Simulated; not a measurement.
Computed with DFT PBE, scalar-relativistic, plane waves, PAW. Settings: cutoff 420 eV, Γ-centred meshes spaced at most about 0.3 Å⁻¹, and about 0.25 Å⁻¹ or finer for metals (2π included), Gaussian smearing. Spin is collinear in cells that carry moments; the others ran without spin or lost their moments.

All energies are static (0 K, no zero-point motion).

Two relaxed structures of ZnCd₃O:

A. (no moments)

Space group Pm-3m (No. 221). a = 4.638 Å, b = 4.638 Å, c = 4.638 Å, α = 90.00°, β = 90.00°, γ = 90.00°
```
atom  site  symmetry       x       y       z
  Zn    1b      m-3m  0.5000  0.5000  0.5000
  Cd    3d    4/mm.m  0.5000  0.0000  0.0000
   O    1a      m-3m  0.0000  0.0000  0.0000
```

B. (parallel moments up to 1.1 μB)

Space group Pm-3m (No. 221). a = 5.054 Å, b = 5.054 Å, c = 5.054 Å, α = 90.00°, β = 90.00°, γ = 90.00°
```json
{"atom": "Zn", "site": "1b", "symmetry": "m-3m", "x": "0.5000", "y": "0.5000", "z": "0.5000"}
{"atom": "Cd", "site": "3c", "symmetry": "4/mm.m", "x": "0.0000", "y": "0.5000", "z": "0.5000"}
{"atom": "O", "site": "1a", "symmetry": "m-3m", "x": "0.0000", "y": "0.0000", "z": "0.0000"}
```

**Question.** Which placement of the atoms is lower in energy, and by how much?

**Answer.** A is lower, by 0.56 eV/atom. The two share one framework of sites and differ in which element sits where. A has the antiperovskite type, space group Pm-3m (No. 221), 19.9 Å³/atom and no gap on its mesh; B has the antiperovskite type, space group Pm-3m (No. 221), 25.8 Å³/atom and no gap. Counting Cd or Zn atoms around O (for each partner element, those within 1.25 times its shortest distance or 1.15 times the sum of covalent radii, where it is the nearest in units of that sum or under 1.3; the shortest distance is added where it is long for a bond), A has O 6 and B has O 12 from 3.6 Å. Their magnetic states differ too. The denser one is the lower, and pressure would at first widen the difference. Both come from invented guesses. The lowest form computed isn't among them: it has space group P4mm (No. 99), 21.0 Å³/atom and lies 105 meV/atom below the best shown.

The magnetic state reached may not be the lowest.
